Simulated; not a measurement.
# What a trial cell of Ba3Cu relaxes into

All numbers below come from DFT PBE, scalar-relativistic, plane waves, PAW. Cutoff 420 eV, Γ-centred k mesh, Gaussian smearing, no spin polarisation in the final step.

The start puts Ba3Cu on the anti-ReO3 structure type (Pm-3m, No. 221), with Cu in place of Re, Ba in place of O, at a guessed volume.

```
CELL_PARAMETERS angstrom
5.41591 0.00000 0.00000
0.00000 5.41591 0.00000
0.00000 0.00000 5.41591
ATOMIC_POSITIONS crystal
Ba 0.50000 0.00000 0.00000
Ba 0.00000 0.50000 0.00000
Ba 0.00000 0.00000 0.50000
Cu 0.00000 0.00000 0.00000
```

Cell and atoms relax at zero pressure; the relaxation can't lower the symmetry of the start. After a coarse first stage the cell is made exact in the group found at 0.06 Å.

The zero of energy is the elements' standard structures at the same level; no fitted shifts are applied.

Problem. Which crystal results?

Solution. It keeps Pm-3m (No. 221). The result has the ReO3 structure. Conventional cell: a = 6.391 Å. Around Ba lie 2 Cu at 3.20 Å; Cu is coordinated by 6 Ba at 3.20 Å.

```
Ba Cu
1.0
     6.39137    0.00000    0.00000
     0.00000    6.39137    0.00000
     0.00000    0.00000    6.39137
Ba Cu
3 1
Direct
  0.50000 0.00000 0.00000
  0.00000 0.50000 0.00000
  0.00000 0.00000 0.50000
  0.00000 0.00000 0.00000
```

Problem. What are its volume, energy, density and gap?

Solution. The volume per atom is 65.27 Å³, the density is 3.02 g/cm³ and the energy over the elements is 0.20 eV/atom. The gap on the 8×8×8 mesh is 0 eV (a metal).

The final run used a 8×8×8 mesh on its 4-atom cell and 0.10 eV smearing. For metals, differences of a few meV/atom aren't resolved. A structure relaxed within its symmetry needn't be a true minimum.

Cost: 3 runs of about 2.5 core-minutes in all, on Arm Neoverse V1 (shared hosts).